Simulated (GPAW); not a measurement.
The system is CrN.

```xyz
2
Lattice="2.6065 0.0000 0.0000 0.0000 2.6065 0.0000 0.0000 0.0000 2.6065" Properties=species:S:1:pos:R:3 pbc="T T T"
Cr    0.0000    0.0000    0.0000
N     1.3032    1.3032    1.3032
```

The cell comes from a database or a generator and needn't be the stable form of this composition.

Base run:

- Program: GPAW 26.7.0
- Functional: LDA
- Potentials or basis: the program's PAW data sets (release 1.2.1) made for this functional
- Cutoff: 600 eV
- Basis: pw
- k mesh: 7 × 7 × 7
- Occupations: gaussian, width 0.05 eV
- Spin: collinear spin, ferromagnetic start
- Starting moments: [3.0, 0.0] μB
- Hubbard terms: Cr d U = 8 eV

Its results: band gap on the k mesh none (metal or under the smearing width); pressure -38.7 GPa; net moment 0.61 μB per cell; site moments Cr +0.54; N +0.12 μB.

Question: After a change of settings the same cell gave: band gap on the k mesh none (metal or under the smearing width); pressure 10.8 GPa; net moment 3.17 μB per cell; site moments Cr +3.75; N -0.39 μB. Which change was it?
A. cycles with the matrix held from 13 to 8
B. cycles with the matrix held from 13 to 15
C. start of the occupation matrix from random to atoms
D. hubbard terms from Cr d U = 8 eV to Cr d U = 1 eV; start of the occupation matrix from random to atoms

Answer: C.

Caveats: the cutoff is short for stress and forces, so pressures can be off by a GPa or more; a cell with one magnetic atom can't hold antiferromagnetic order, which such compounds often take; the occupation matrix was held by a function in the script for the first cycles and then freed (some runs); the end state hangs on it (some runs); the pressure on the cell as given is tens of GPa (some runs).

Runs at the PBE level aren't shown here.

Cost: 7 timed runs behind this (inputs of 2 atoms) needed 8.7 s to 3.9 min of wall time each (median 16 s), on one thread of Intel Xeon at 2.7 GHz. The hosts were shared with other jobs, which can slow a run.
